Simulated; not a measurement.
# Transmission past a defect: Ta wire along [110], 4 atoms a period, Co and Co in place of neighbours Ta and Ta, part 2 of 3

What does the defect do to the conductance?

DFT PBE, plane waves, PAW; relaxation of a wire's period (the session's first sound run).

So far. Step 2 (Relaxing the period): The cell's length comes to 3.156 Å with spin left out. That is -33 % against the start, more than a small adjustment. 4 contacts a cell pass between under 1.1 and over 1.27 times the sum of covalent radii, so the wire has rearranged from the shape that names it.

### Step 3. The wire at its relaxed period

This step: DFT PBE, plane waves, PAW; channels and complex bands of a perfect wire.

At the relaxed period the Bloch states of the perfect wire are found at each energy: those that move forward count the open channels, and those that decay describe how a disturbance dies away inside the wire itself. An energy step of 0.05 eV is too coarse for the program's thermal average, and saves time.

Input file input.yaml:

```yaml
crystal:
  lattice:
    - [8.46, 0.0, 0.0]
    - [0.0, 9.148, 0.0]
    - [0.0, 0.0, 3.1559949166]
  atoms:
    - { symbol: Ta, position: [0.374745316, 0.384382778, 0.0] }
    - { symbol: Ta, position: [0.374745316, 0.615572897, 0.5] }
    - { symbol: Ta, position: [0.625254684, 0.384382778, 0.5] }
    - { symbol: Ta, position: [0.625254684, 0.615572897, 0.0] }
kpoints:
  mp_grid: { grid: [1, 1, 26] }
scf:
  occupations: { method: fermi_dirac, width: 0.05 }
hamiltonian:
  xc: pbe
output:
  transmission:
    e_range: [-1.5, 1.5]
    de: 0.05
    kmesh: [1, 1]
    reduced_basis: true
    leads: [[0, 0]]
basis:
  ecutwfc: "340 eV"
```

The run is started by

```bash
$ dft run input.yaml --threads 8 --pin off --max-ram 16384MiB --backend cpu --events-out ev --progress --plain --runs-dir out
```

Numbers of over 12 decimals in the logs are rounded to 6 here.

The program printed:

```text
Warning: basis.ecutwfc = 340 eV is below the records' recommended 420 eV, and the density's cutoff is lower with it unless basis.ecutrho_ratio is high enough to keep the records' density cutoff: compare with a run at a higher cutoff
[...]
Crystal: 4 atoms, lattice volume = 244.249 Å³
Basis set: ecut = 340 eV, 3499 PW (Γ)
Bands: 32, of which v1, the nominal top of the filled ones, is band 26 counted from 1 (25 counted from 0)
Symmetry: 8 space group operations
[...]
k-points: 14 of 26
[...]
SCF iter   1: F=—  HF=-39721.057743 eV  |F-HF|=—  |Δ(HF+E_count)|=         —  Δρ=6.03e-3  dr2=2.46e-1  ethr=1.77e-3  ⟨swp⟩=7.4  Hψ=2072  notcnv=0
[...]
SCF iter   8: F=-39721.037672 eV  HF=-39721.037672 eV  |F-HF|=8.18e-8  |Δ(HF+E_count)|=   6.88e-7  Δρ=4.69e-6  dr2=6.25e-8  ethr=1.92e-10  ⟨swp⟩=4.0  Hψ=1737  notcnv=0
SCF 1 converged in 8 iterations: F = -39721.037672 eV  dr2 = 6.25e-8
[...]
transmission: 4 of 24 steps passed
transmission: 8 of 24 steps passed
[...]
transmission: 24 of 24 steps passed
SCF converged after 8 iterations
Free energy (F): -39721.037672 eV
[...]
Internal energy: -39720.997704 eV  (E = F + TS)
E sigma→0 (E₀):  -39721.017688 eV
Entropy (-TS):   -0.039968 eV (-9.992 meV/atom)
Fermi energy:    3.619618 eV
[...]
--- Band table (eV; the first three rows and the last of 14) ---
  k-point 0: bands = [... 22 lower, 2.6549, 2.8121, 3.1981, 3.3835, 3.5726, 4.0318, 4.2603, 4.3876, ... 2 higher]
  k-point 1: bands = [... 22 lower, 2.6131, 2.7614, 3.2154, 3.3378, 3.6895, 4.0524, 4.2545, 4.3837, ... 2 higher]
  k-point 2: bands = [... 22 lower, 2.5009, 2.6287, 3.2139, 3.2668, 3.9588, 4.1125, 4.2527, 4.3862, ... 2 higher]
  k-point 13: bands = [... 22 lower, 2.2716, 2.2716, 3.0303, 3.0303, 4.3567, 4.3567, 5.3006, 5.3006, ... 2 higher]
--- Transmission ---
  basis      : 547 plane waves across, 4 finite elements along
  points     : 1, standing for a mesh of 1 x 1
  energies   : 61 from -1.500000 to 1.500000 eV about the Fermi level, 0.050000 eV apart; the leads are filled to 0.000000 eV, and channels, transmission and decay are at 0.000000 eV
  crystal 0  : Ta4, at the sites [0, 0], period 3.1560 Å: whole cells are its period
    offset         : up to 0.0000 Å between an atom of the period and one for which it stands
    channels       : 3.000000e0 a spin
    conductance    : none, the energies end too early or step too widely for 300 K: set another output.transmission.e_range or a lower de, or, where they end at an eighth of basis.ecutwfc, a higher one
```

Elapsed: 18 s, on 8 threads of Arm Neoverse V2, shared host; peak memory 1.5 GiB; 1.7 min of CPU time.

Numbers from this step:

* energy at zero smearing: -39721.0177 eV
* channels at the energy nearest the Fermi level, one spin: 3
* band gap: 0 eV

Table of open channels of the lead, one spin by energy, zero at the Fermi level:

| energy (eV) | open channels of the lead, one spin |
| --- | --- |
| -1.50 | 7 |
| -1.35 | 7 |
| -1.20 | 7 |
| -1.05 | 6 |
| -0.95 | 5 |
| -0.80 | 4 |
| -0.65 | 4 |
| -0.50 | 4 |
| -0.35 | 3 |
| -0.20 | 2 |
| -0.05 | 2 |
| 0.00 | 3 |
| 0.05 | 5 |
| 0.20 | 5 |
| 0.35 | 5 |
| 0.50 | 6 |
| 0.65 | 7 |
| 0.80 | 4 |
| 0.95 | 6 |
| 1.05 | 6 |
| 1.20 | 6 |
| 1.35 | 6 |
| 1.50 | 6 |

The slowest values at each energy, most degenerate partners merged, listed up to 1.5 1/Å. Table of Im kz of the slowest decaying states by energy, zero at the Fermi level:

```csv
energy (eV),decay 1 (Å⁻¹),decay 2 (Å⁻¹),decay 3 (Å⁻¹),decay 4 (Å⁻¹)
-1.400,0.124,0.126,0.528,0.558
-1.200,0.169,0.170,0.500,0.523
-1.000,0.0761,0.184,0.185,0.433
-0.800,0.0292,0.106,0.141,0.186
-0.600,0.114,0.140,0.177,0.179
-0.400,0.105,0.159,0.162,0.180
-0.200,0.0663,0.0779,0.100,0.125
0.000,0.0529,0.0717,0.143,0.160
0.200,0.0723,0.172,0.204,0.205
0.400,0.0582,0.0757,0.192,0.193
0.600,0.0131,0.135,0.173,0.210
0.800,0.0639,0.0688,0.0731,0.106
1.000,0.123,0.177,0.185,0.224
1.200,0.155,0.171,0.179,0.228
1.400,0.130,0.150,0.176,0.236
```

At the computed energy nearest the Fermi level there are 3 channels a spin.

### Step 4. Relaxing the junction

This step: DFT PBE, plane waves, PAW; relaxation of a junction in a wire, ends held.

System of this step: Ta wire along [110], 4 atoms a period, Co and Co in place of neighbours Ta and Ta. The cell holds 28 atoms: 26 Ta and 2 Co. Cell: a = 8.460 Å, b = 9.148 Å, c = 22.092 Å, α = 90.0°, β = 90.0°, γ = 90.0°. Regions: held atoms, 16 atoms (16 Ta); free atoms, 12 atoms (10 Ta and 2 Co). Vacuum lies along a and b. The structure's axis is c.

12 atoms at the defect are free to relax, while 16 stay where the perfect wire has them, so that the ends still repeat as a lead. The cutoff is set under the files' recommended one to save time.

Input file input.yaml:

```yaml
crystal:
  lattice:
    - [8.46, 0.0, 0.0]
    - [0.0, 9.148, 0.0]
    - [0.0, 0.0, 22.0919644159]
  atoms:
    - { symbol: Ta, position: [0.374745316, 0.384382778, 0.0] }
    - { symbol: Ta, position: [0.374745316, 0.615572897, 0.071428571] }
    - { symbol: Ta, position: [0.625254684, 0.384382778, 0.071428571] }
    - { symbol: Ta, position: [0.625254684, 0.615572897, 0.0] }
    - { symbol: Ta, position: [0.374745316, 0.384382778, 0.142857143] }
    - { symbol: Ta, position: [0.374745316, 0.615572897, 0.214285714] }
    - { symbol: Ta, position: [0.625254684, 0.384382778, 0.214285714] }
    - { symbol: Ta, position: [0.625254684, 0.615572897, 0.142857143] }
    - { symbol: Ta, position: [0.374745316, 0.384382778, 0.285714286] }
    - { symbol: Ta, position: [0.374745316, 0.615572897, 0.357142857] }
    - { symbol: Ta, position: [0.625254684, 0.384382778, 0.357142857] }
    - { symbol: Ta, position: [0.625254684, 0.615572897, 0.285714286] }
    - { symbol: Ta, position: [0.374745316, 0.384382778, 0.428571429] }
    - { symbol: Co, position: [0.374745316, 0.615572897, 0.5], spin: 0.2 }
    - { symbol: Ta, position: [0.625254684, 0.384382778, 0.5] }
    - { symbol: Co, position: [0.625254684, 0.615572897, 0.428571429] }
    - { symbol: Ta, position: [0.374745316, 0.384382778, 0.571428571] }
    - { symbol: Ta, position: [0.374745316, 0.615572897, 0.642857143] }
    - { symbol: Ta, position: [0.625254684, 0.384382778, 0.642857143] }
    - { symbol: Ta, position: [0.625254684, 0.615572897, 0.571428571] }
    - { symbol: Ta, position: [0.374745316, 0.384382778, 0.714285714] }
    - { symbol: Ta, position: [0.374745316, 0.615572897, 0.785714286] }
    - { symbol: Ta, position: [0.625254684, 0.384382778, 0.785714286] }
    - { symbol: Ta, position: [0.625254684, 0.615572897, 0.714285714] }
    - { symbol: Ta, position: [0.374745316, 0.384382778, 0.857142857] }
    - { symbol: Ta, position: [0.374745316, 0.615572897, 0.928571429] }
    - { symbol: Ta, position: [0.625254684, 0.384382778, 0.928571429] }
    - { symbol: Ta, position: [0.625254684, 0.615572897, 0.857142857] }
magnetization:
  spin_polarized: true
kpoints:
  mp_grid: { grid: [1, 1, 1] }
scf:
  occupations: { method: fermi_dirac, width: 0.1 }
hamiltonian:
  xc: pbe
relax:
  constraints: [{ sites: [0, 1, 2, 3, 4, 5, 6, 7, 20, 21, 22, 23, 24, 25, 26, 27] }]
  f_tol: 0.07
  max_steps: 30
basis:
  ecutwfc: "340 eV"
```

The program printed:

```text
[...]
Crystal: 28 atoms, lattice volume = 1709.743 Å³
Basis set: ecut = 340 eV, 24313 PW (Γ), exchange–correlation on 108×120×270 points (8 copies of the dense FFT grid, shifted against one another)
Bands: 224, of which v1, the nominal top of the filled ones, is band 186 counted from 1 (185 counted from 0)
Symmetry: 1 space group operations
[...]
k-points: 1
[...]
Starting moments: Σ|m| = 0.2 μB on 1 of 28 sites
[...]
SCF iter   1: F=—  HF=-268477.907470 eV  |F-HF|=—  |Δ(HF+E_count)|=         —  Δρ=2.47e-2 (↑2.47e-2 ↓2.45e-2)  dr2=2.00e2  dr2_m=5.59e-2  M=0.381 μB ∫|m|=0.445 μB  β_m=0.30  ethr=3.10e-3  ⟨swp⟩=8.0  Hψ=1955  notcnv=0
[...]
spin=Collinear: LDOS preconditioning applied to the charge; magnetization (m = ρ↑ − ρ↓) channel mixes plain (no charge-response kernel on spin).
SCF iter   2: F=—  HF=-268440.248764 eV  |F-HF|=—  |Δ(HF+E_count)|=    3.77e1  Δρ=1.29e-2 (↑1.29e-2 ↓1.29e-2)  dr2=3.93e1  dr2_m=7.21e-2  M=0.455 μB ∫|m|=0.550 μB  β_m=0.39  ethr=3.10e-3  ⟨swp⟩=7.0  Hψ=1256  notcnv=0
[...]
SCF iter  22: F=-268434.976354 eV  HF=-268434.976362 eV  |F-HF|=8.23e-6  |Δ(HF+E_count)|=   5.18e-5  Δρ=1.93e-5 (↑7.92e-6 ↓1.93e-5)  dr2=1.19e-5  dr2_m=1.49e-6  M=4.188 μB ∫|m|=5.183 μB  ethr=4.98e-9  ⟨swp⟩=1.0  Hψ=1517  notcnv=0
SCF 1 converged in 22 iterations: F = -268434.976354 eV  dr2 = 1.19e-5
[...]
relax step   1: F+E_penalty+E_count = -268434.97635414 eV  Δ(F+E_penalty+E_count) = +0.000e0 eV  max|allowed force component| = 1.256e0 eV/Å  Δτ_max = 0.0000 Å  (22 SCF iters, dr2 threshold 1.00e-4 eV, accepted)
[...]
Starting moments: Σ|m| = 0.2 μB on 1 of 28 sites; this step starts from the density that it was given
[...]
SCF iter   8: F=-268435.334956 eV  HF=-268435.335015 eV  |F-HF|=5.97e-5  |Δ(HF+E_count)|=   3.13e-5  Δρ=3.84e-5 (↑2.42e-5 ↓3.84e-5)  dr2=9.15e-5  dr2_m=8.35e-6  M=3.124 μB ∫|m|=3.830 μB  ethr=2.65e-8  ⟨swp⟩=3.0  Hψ=1723  notcnv=0
SCF 2 converged in 8 iterations: F = -268435.334956 eV  dr2 = 9.15e-5
relax step   2: F+E_penalty+E_count = -268435.33495581 eV  Δ(F+E_penalty+E_count) = -3.586e-1 eV  max|allowed force component| = 1.136e0 eV/Å  Δτ_max = 0.1947 Å  (8 SCF iters, dr2 threshold 9.86e-5 eV, accepted)
[...]
SCF iter   7: F=-268435.639497 eV  HF=-268435.639530 eV  |F-HF|=3.33e-5  |Δ(HF+E_count)|=   4.48e-5  Δρ=3.74e-5 (↑3.10e-5 ↓3.74e-5)  dr2=5.48e-5  dr2_m=3.58e-6  M=3.387 μB ∫|m|=4.067 μB  ethr=2.17e-8  ⟨swp⟩=3.0  Hψ=1514  notcnv=0
SCF 3 converged in 7 iterations: F = -268435.639497 eV  dr2 = 5.48e-5
[...]
relax step   3: F+E_penalty+E_count = -268435.63949678 eV  Δ(F+E_penalty+E_count) = -3.045e-1 eV  max|allowed force component| = 4.233e-1 eV/Å  Δτ_max = 0.1203 Å  (7 SCF iters, dr2 threshold 8.07e-5 eV, accepted)
[...]
relax step   4: F+E_penalty+E_count = -268435.69323289 eV  Δ(F+E_penalty+E_count) = -5.374e-2 eV  max|allowed force component| = 1.559e-1 eV/Å  Δτ_max = 0.0828 Å  (9 SCF iters, dr2 threshold 2.49e-5 eV, accepted)
[...]
relax step   5: F+E_penalty+E_count = -268435.70178321 eV  Δ(F+E_penalty+E_count) = -8.550e-3 eV  max|allowed force component| = 1.007e-1 eV/Å  Δτ_max = 0.0208 Å  (11 SCF iters, accepted)
SCF iter   1: F=—  HF=-268435.698799 eV  |F-HF|=—  |Δ(HF+E_count)|=         —  Δρ=1.66e-3 (↑1.46e-3 ↓1.66e-3)  dr2=4.81e-2  dr2_m=3.37e-2  M=3.137 μB ∫|m|=3.816 μB  β_m=0.65  ethr=2.14e-4  ⟨swp⟩=4.0  Hψ=816  notcnv=0
[...]
SCF iter  11: F=-268435.707557 eV  HF=-268435.707557 eV  |F-HF|=2.04e-9  |Δ(HF+E_count)|=   4.60e-8  Δρ=7.82e-7 (↑7.71e-7 ↓7.82e-7)  dr2=1.84e-8  dr2_m=6.72e-9  M=3.105 μB ∫|m|=3.785 μB  ethr=2.20e-11  ⟨swp⟩=2.0  Hψ=1512  notcnv=0
SCF 6 converged in 11 iterations: F = -268435.707557 eV  dr2 = 1.84e-8
relax step   6: F+E_penalty+E_count = -268435.70755727 eV  Δ(F+E_penalty+E_count) = -5.774e-3 eV  max|allowed force component| = 6.239e-2 eV/Å  Δτ_max = 0.0262 Å  (11 SCF iters, accepted)
an SCF from ferromagnetic starting moments (0.00, 0.00, 0.00, 0.00, 0.00, 0.00, 0.00, 0.00, 0.00, 0.00, 0.00, 0.00, 0.00, 0.20, 0.00, 1.01, 0.00, 0.00, 0.00, 0.00, 0.00, 0.00, 0.00, 0.00, 0.00, 0.00, 0.00, 0.00 Bohr magnetons, atom by atom) was not made, so that it is not known whether that order lies lower: the deck asks for what bars it, or types moments that do (magnetization.spin_polarized, in the input reference [...]
SCF converged after 11 iterations
Magnetization: 3.1055 μB (187.5527 up, 184.4473 down)
Absolute magnetization: 3.7975 μB (∫|ρ↑−ρ↓|, with the PAW one-centre terms)
[...]
Per-site moments (μB) at R_I (Å): [(-0.000125315, 1.088484), (0.00290652, 1.088484), (0.00272088, 1.088484), (-0.000809443, 1.088484), (0.00252591, 1.088484), (0.0029477, 1.088484), (-0.00276093, 1.087705), (-0.0076037, 1.088484), (0.020983, 1.085296), (-0.017701, 0.992322), (0.044889, 1.006552), (0.035892, 1.087705), (0.067653, 1.000599), (1.024636, 0.992319), (0.067638, 1.000606), (1.024652, 0.992322), (0.044902, 1.006567), (0.035891, 1.087704), (0.020980, 1.085289), (-0.017696, 0.992319), (-0.00276035, 1.087704), (-0.00760276, 1.088484), (0.00252693, 1.088484), (0.00294633, 1.088484), (0.00272158, 1.088484), (-0.000808672, 1.088484), (-0.000125869, 1.088484), (0.00290615, 1.088484)]
Free energy (F): -268435.707557 eV
[...]
Internal energy: -268434.626604 eV  (E = F + TS)
E sigma→0 (E₀):  -268435.167081 eV
Entropy (-TS):   -1.080953 eV (-38.605 meV/atom)
Fermi energy:    3.354049 eV
[...]
--- Forces (eV/Å), atoms counted from 1 ---
  atom   1  Ta    -0.01070348    -0.06198433     0.01120197
  atom   2  Ta    -0.07582714     0.04091034     0.05643579
  atom   3  Ta     0.03237194    -0.07742460     0.01757802
  atom   4  Ta     0.03429606     0.07023365     0.04185914
  atom   5  Ta    -0.02676327    -0.02823055     0.10178657
  atom   6  Ta     0.16591210     0.02544943     0.46827559
  atom   7  Ta    -0.04125498    -0.01438087     0.33738885
  atom   8  Ta    -0.06531718     0.02363667     0.20609728
  atom   9  Ta     0.01732103     0.03449234    -0.00600667
  atom  10  Ta     0.00858361    -0.04737019    -0.00359478
  atom  11  Ta    -0.03328086     0.00225579    -0.06238655
  atom  12  Ta     0.01630668    -0.02137563     0.02059057
  atom  13  Ta    -0.02705638     0.03994274    -0.01662598
  atom  14  Co     0.00672006     0.01398012    -0.00651236
  atom  15  Ta     0.02750371     0.03963003     0.01649102
  atom  16  Co    -0.00691047     0.01396363     0.00658047
  atom  17  Ta     0.03305446     0.00234931     0.06235455
  atom  18  Ta    -0.01621469    -0.02133026    -0.02067069
  atom  19  Ta    -0.01728341     0.03457805     0.00598122
  atom  20  Ta    -0.00872659    -0.04750123     0.00375281
  atom  21  Ta     0.04127818    -0.01438293    -0.33735790
  atom  22  Ta     0.06532640     0.02362308    -0.20609279
  atom  23  Ta     0.02677572    -0.02824142    -0.10176024
  atom  24  Ta    -0.16592926     0.02549421    -0.46827270
  atom  25  Ta    -0.03237801    -0.07742780    -0.01757746
  atom  26  Ta    -0.03429950     0.07023187    -0.04185809
  atom  27  Ta     0.01070233    -0.06198683    -0.01120310
  atom  28  Ta     0.07582849     0.04090824    -0.05644095
  max |Σ_I F_I| component: 4.29e-5 eV/Å
--- Relaxed structure (6 steps of the walk, 6 accepted, 0 SCFs on fresh bases) ---
  F+E_penalty+E_count = -268435.70755727 eV   max|allowed force component| = 6.239e-2 eV/Å
  atoms:
    - { symbol: Ta, position: [0.374745316, 0.384382778, 0.0] }
    - { symbol: Ta, position: [0.374745316, 0.615572897, 0.071429] }
    - { symbol: Ta, position: [0.625254684, 0.384382778, 0.071429] }
    - { symbol: Ta, position: [0.625254684, 0.615572897, 0.0] }
    - { symbol: Ta, position: [0.374745316, 0.384382778, 0.142857] }
    - { symbol: Ta, position: [0.374745316, 0.615572897, 0.214285714] }
    - { symbol: Ta, position: [0.625254684, 0.384382778, 0.214285714] }
    - { symbol: Ta, position: [0.625254684, 0.615572897, 0.142857] }
    - { symbol: Ta, position: [0.368188, 0.386143, 0.287373] }
    - { symbol: Ta, position: [0.385769, 0.606035, 0.366810] }
    - { symbol: Ta, position: [0.621276, 0.371321, 0.356311] }
    - { symbol: Ta, position: [0.624439, 0.609537, 0.288810] }
    - { symbol: Ta, position: [0.369309, 0.369790, 0.432308] }
    - { symbol: Co, position: [0.379969, 0.575781, 0.501326] }
    - { symbol: Ta, position: [0.630687, 0.369793, 0.496264] }
    - { symbol: Co, position: [0.620037, 0.575783, 0.427244] }
    - { symbol: Ta, position: [0.378727, 0.371320, 0.572261] }
    - { symbol: Ta, position: [0.375561, 0.609536, 0.639761] }
    - { symbol: Ta, position: [0.631814, 0.386143, 0.641199] }
    - { symbol: Ta, position: [0.614234, 0.606037, 0.561761] }
    - { symbol: Ta, position: [0.374745316, 0.384382778, 0.714286] }
    - { symbol: Ta, position: [0.374745316, 0.615572897, 0.785714] }
    - { symbol: Ta, position: [0.625254684, 0.384382778, 0.785714] }
    - { symbol: Ta, position: [0.625254684, 0.615572897, 0.714286] }
    - { symbol: Ta, position: [0.374745316, 0.384382778, 0.857143] }
    - { symbol: Ta, position: [0.374745316, 0.615572897, 0.928571] }
    - { symbol: Ta, position: [0.625254684, 0.384382778, 0.928571] }
    - { symbol: Ta, position: [0.625254684, 0.615572897, 0.857143] }
```

The job ended after 49 s (8 threads; peak memory 2 GiB; 6.1 min of CPU time).

The steps of the relaxation:

```
step  energy less that of the first step (eV)  largest force component (eV/Å)
   1                                   0.0000                          1.2563
   2                                  -0.3586                          1.1363
   3                                  -0.6631                          0.4233
   4                                  -0.7169                          0.1559
   5                                  -0.7254                          0.1007
   6                                  -0.7312                          0.0624
```

The atoms that moved most (Å):

```
atom      dx      dy      dz  length
Co14   0.044  -0.364   0.029   0.368
Co16  -0.044  -0.364  -0.029   0.368
Ta10   0.093  -0.087   0.214   0.249
Ta20  -0.093  -0.087  -0.214   0.249
Ta13  -0.046  -0.133   0.083   0.164
Ta15   0.046  -0.133  -0.083   0.164
Ta17   0.034  -0.120   0.018   0.126
Ta11  -0.034  -0.119  -0.018   0.125
```

This step gave:

* energy at zero smearing: -268435.1671 eV
* total moment: 3.105 μB
* absolute moment: 3.798 μB

Site moment by element, in μB:

```csv
element,atoms,mean,spread (r.m.s.),least,largest
Ta,26,0.01,0.02,-0.02,0.07
Co,2,1.02,0.00,1.02,1.02
```

The atoms farthest from the mean of their element:

```csv
atom,"x, y, z (Å)",site moment (μB)
Ta13,"3.12, 3.38, 9.55",0.07
Ta15,"5.34, 3.38, 10.96",0.07
Ta17,"3.20, 3.40, 12.64",0.04
Ta11,"5.26, 3.40, 7.87",0.04
Ta10,"3.26, 5.54, 8.10",-0.02
Ta20,"5.20, 5.54, 12.41",-0.02
Ta12,"5.28, 5.58, 6.38",0.04
Ta18,"3.18, 5.58, 14.13",0.04
```

The largest force component on a free atom ends at 0.062 eV/Å, under the limit of 0.07. The first Co ends nearest to Ta at 2.41 Å, Ta at 2.43 Å, Ta at 2.44 Å, Co at 2.61 Å, Ta at 2.84 Å, Ta at 2.98 Å and Ta at 3.07 Å; its sphere holds +1.02 μB.

[end of part 2 of 3]

[Logs are printed without paths, hosts, clocks, repeated set-up lines and the standing remarks that a program may print on its own settings, such as how far it seeks lower states.]

[Hosts, paths, dates, database ids (printed as entryN), source tags and the programs' standing remarks are cut or masked in the printed files.]
